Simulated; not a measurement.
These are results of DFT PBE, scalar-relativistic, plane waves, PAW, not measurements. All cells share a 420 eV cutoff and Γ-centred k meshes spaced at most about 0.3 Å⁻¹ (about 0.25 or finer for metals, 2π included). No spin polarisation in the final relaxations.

All energies are static (0 K, no zero-point motion). All come from trial cells, and lower structures may exist.

Question: Which of these relaxed structures of K2Be2Pt is the lowest in energy?
A.

```
CELL_PARAMETERS angstrom
4.52731 0.00000 0.00000
0.00000 4.52731 0.00000
0.00000 0.00000 6.54960
ATOMIC_POSITIONS crystal
K 0.00000 0.00000 0.73373
K 0.00000 0.00000 0.26627
Be 0.50000 0.50000 0.83271
Be 0.50000 0.50000 0.16729
Pt 0.50000 0.50000 0.50000
```

B.

```
CELL_PARAMETERS angstrom
3.09812 0.00000 0.00000
-1.54906 2.68305 0.00000
0.00000 0.00000 12.17252
ATOMIC_POSITIONS crystal
K 0.66667 0.33333 0.78707
K 0.33333 0.66667 0.21293
Be 0.66667 0.33333 0.44883
Be 0.33333 0.66667 0.55117
Pt 0.00000 0.00000 0.00000
```

C.

```
CELL_PARAMETERS angstrom
3.63836 0.00000 0.00000
-1.81918 3.15091 0.00000
0.00000 0.00000 10.48719
ATOMIC_POSITIONS crystal
K 0.00000 0.00000 0.26956
K 0.00000 0.00000 0.73044
Be 0.33333 0.66667 0.00000
Be 0.66667 0.33333 0.00000
Pt 0.66667 0.33333 0.50000
```

D.

```
CELL_PARAMETERS angstrom
6.24692 0.00000 0.00000
0.00000 6.24692 0.00000
0.00000 0.00000 4.25989
ATOMIC_POSITIONS crystal
K 0.50000 0.00000 0.99879
K 0.00000 0.50000 0.99879
Be 0.00000 0.00000 0.40360
Be 0.50000 0.50000 0.50267
Pt 0.00000 0.00000 0.90377
```

Answer: A. It has space group P4/mmm (No. 123); the next, D, with space group P4mm (No. 99), lies 191 meV/atom higher. Counting all near atoms (those within 1.25 times the shortest distance at each site; a plus sign parts nearer from farther groups; a slash parts the counts of unlike sites), the lowest has K 10, Be 2, Pt 2 and the next has K 2+6, Be 2/8+6, Pt 2. Even the lowest lies +0.49 eV/atom against the elements.

Spin–orbit coupling, which can matter for Pt, is left out. Cells relaxed within their symmetry can be saddle points. Some structure types and database cells were kept out of the candidates from the start, so a known form may be missing.

Timing: 4 of the runs behind this (PBE cell relaxation; inputs of 5 atoms) needed 17 s to 3.8 min of wall time each, on one thread of Arm Neoverse V2. Launch command: `dft run input.yaml --threads 1 --pin off --max-ram 2560MiB --backend cpu --events-out ev --progress --plain --runs-dir out`. The hosts were shared, so the times are rough. The program was a development build.
